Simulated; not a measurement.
**Structures of Na3Li: which is lowest?**

Plane-wave DFT with scalar-relativistic PAW potentials, cutoff 420 eV, Γ-centred meshes chosen by cell and gap, Gaussian smearing with energies taken to zero width. Every cell was relaxed (cell and atoms) in a run of its own, within the symmetry of its start. Functional: PBE.

Relaxed structures (starts from databases or built by putting these elements on another compound's sites):
A. Pm-3m, 4 atoms in the computed cell, a = 5.079 Å; sites (symmetry × multiplicity) Na 4/mm.m × 3, Li m-3m × 1; start: built
B. Pm-3n, 8 atoms in the computed cell, a = 6.417 Å; sites (symmetry × multiplicity) Na -4m.2 × 6, Li m-3. × 2; start: built

Rank them by energy. Could pressure change the order?

```tsv
structure	group	E − E(lowest) (meV/atom)	V (Å³/atom)	gap on mesh (eV)
A	Pm-3m	0.0	32.75	0.00
B	Pm-3n	17.0	33.03	0.00
```

A is lowest, 17 meV/atom under B. The lowest is also the densest of these, so pressure wouldn't bring one of the others in at first order. Other structures may lie lower than all of these, and vibrations aren't counted.

Time and hardware: of two timed runs behind this (PBE cell relaxation; inputs of 4 to 8 atoms), the shorter took 11 s of wall time and the longer 96 s, on one thread of AMD EPYC 9B45 (Zen 5) or Arm Neoverse V1. The hosts were shared, so the times are rough. The program was a development build.
